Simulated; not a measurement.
**CaI2: relaxation of cell and atoms**

Theory: DFT, PBE, PAW with the program's default frozen-core files, scalar-relativistic.

Command: `dft run input.yaml --threads 1 --pin off --max-ram 4096MiB --backend cpu --events-out ev --progress --plain --runs-dir out` The run took 73 s on 1 thread of Intel(R) Xeon(R) 6975P-C (Granite Rapids), with other jobs on the host, peak memory 0.61 GiB.

```yaml
crystal:
  lattice:
    - [4.1649823397, 0.0, 0.0]
    - [-2.0824911699, 3.6069805125, 0.0]
    - [0.0, 0.0, 6.6639717436]
  atoms:
    - { symbol: Ca, position: [0.0, 0.0, 0.0] }
    - { symbol: I, position: [0.3333333333, 0.6666666667, 0.25] }
    - { symbol: I, position: [0.6666666667, 0.3333333333, 0.75] }
kpoints:
  mp_grid: { grid: [11, 11, 6] }
scf:
  occupations: { method: fermi_dirac, width: 0.03 }
hamiltonian:
  xc: pbe
  pseudopotentials: { kind: paw }
output:
  forces: true
  stress: true
relax:
  f_tol: 0.005
  max_steps: 80
  cell: {}
```

No spin–orbit coupling, which matters for the heavy atoms here.

The cell is built from the CdI2 type as a first guess.

The cutoff is 420 eV; energies and pressures of the walk include the program's estimate of the Pulay term.

Each frame lists the cell vectors (Å), then Cartesian positions (Å) and forces (eV/Å). Free energies count from the first step, -16847.0072 eV.

The walk took 12 evaluations in all; steps that aren't listed are left out.

Step 1: E = 0.0 meV, P = 8.76 GPa

```
cell 4.1650 0.0000 0.0000 -2.0825 3.6070 0.0000 0.0000 0.0000 6.6640
Ca    0.0000    0.0000    0.0000     0.000   0.000   0.000
I     0.0000    2.4047    1.6660     0.000   0.000   1.174
I     2.0825    1.2023    4.9980     0.000   0.000  -1.174
```

Step 2: E = -494.3 meV, P = 1.06 GPa

```
cell 4.3678 0.0000 0.0000 -2.1839 3.7827 0.0000 0.0000 0.0000 6.9281
Ca    0.0000    0.0000    0.0000     0.000   0.000   0.000
I     0.0000    2.5218    1.8803     0.000   0.000  -0.350
I     2.1839    1.2609    5.0477     0.000   0.000   0.350
```

Step 3: E = -601.9 meV, P = 0.24 GPa

```
cell 4.5491 0.0000 0.0000 -2.2746 3.9396 0.0000 0.0000 0.0000 7.1628
Ca    0.0000    0.0000    0.0000     0.000   0.000   0.000
I     0.0000    2.6264    1.7411     0.000   0.000   0.023
I     2.2746    1.3132    5.4217     0.000   0.000  -0.023
```

Step 4:

```
cell 4.5524 0.0000 0.0000 -2.2762 3.9425 0.0000 0.0000 0.0000 7.2450
Ca    0.0000    0.0000    0.0000
I     0.0000    2.6283    1.7479
I     2.2762    1.3142    5.4971
```

Step 5: E = -607.6 meV, P = -0.06 GPa

```
cell 4.5458 0.0000 0.0000 -2.2729 3.9368 0.0000 0.0000 0.0000 7.4043
Ca    0.0000    0.0000    0.0000     0.000   0.000   0.000
I     0.0000    2.6245    1.7602     0.000   0.000  -0.014
I     2.2729    1.3123    5.6441     0.000   0.000   0.014
```

Step 6: E = -607.8 meV, P = 0.01 GPa

```
cell 4.5370 0.0000 0.0000 -2.2685 3.9291 0.0000 0.0000 0.0000 7.4333
Ca    0.0000    0.0000    0.0000     0.000   0.000   0.000
I     0.0000    2.6194    1.7602     0.000   0.000   0.002
I     2.2685    1.3097    5.6731     0.000   0.000  -0.002
```

Step 7: E = -615.2 meV, P = 0.15 GPa (the cell of the step before, solved again on a basis chosen afresh, hence the jump)

Step 8: E = -617.6 meV, P = 0.03 GPa

```
cell 4.5458 0.0000 0.0000 -2.2729 3.9368 0.0000 0.0000 0.0000 7.5854
Ca    0.0000    0.0000    0.0000     0.000   0.000   0.000
I     0.0000    2.6245    1.7606     0.000   0.000  -0.004
I     2.2729    1.3123    5.8248     0.000   0.000   0.004
```

Step 9: E = -618.3 meV, P = 0.02 GPa

```
cell 4.5462 0.0000 0.0000 -2.2731 3.9371 0.0000 0.0000 0.0000 7.6933
Ca    0.0000    0.0000    0.0000     0.000   0.000   0.000
I     0.0000    2.6247    1.7609     0.000   0.000  -0.001
I     2.2731    1.3124    5.9324     0.000   0.000   0.001
```

Step 10: E = -618.6 meV, P = 0.01 GPa

```
cell 4.5437 0.0000 0.0000 -2.2718 3.9349 0.0000 0.0000 0.0000 7.8244
Ca    0.0000    0.0000    0.0000     0.000   0.000   0.000
I     0.0000    2.6233    1.7631     0.000   0.000  -0.001
I     2.2718    1.3116    6.0614     0.000   0.000   0.001
```

(1) Give the energy and forces of step 4.

(2) How does the relaxation end?

Results:

(1) E = -605.0 meV, P = 0.08 GPa
```
Ca    0.0000    0.0000    0.0000     0.000   0.000   0.000
I     0.0000    2.6283    1.7479     0.000   0.000   0.004
I     2.2762    1.3142    5.4971     0.000   0.000  -0.004
```

(2) It converges, with a = 4.544 Å, b = 4.544 Å, c = 7.869 Å, α = 90.00°, β = 90.00°, γ = 120.00° (conventional cell, space group P-3m1). The last solve (on a basis chosen afresh for the final cell, so its energy is not quite comparable) gives E = -619.1 meV, P = 0.00 GPa:
```
cell 4.5440 0.0000 0.0000 -2.2720 3.9352 0.0000 0.0000 0.0000 7.8688
Ca    0.0000    0.0000    0.0000     0.000   0.000   0.000
I     0.0000    2.6235    1.7627     0.000   0.000   0.001
I     2.2720    1.3117    6.1061     0.000   0.000  -0.001
```
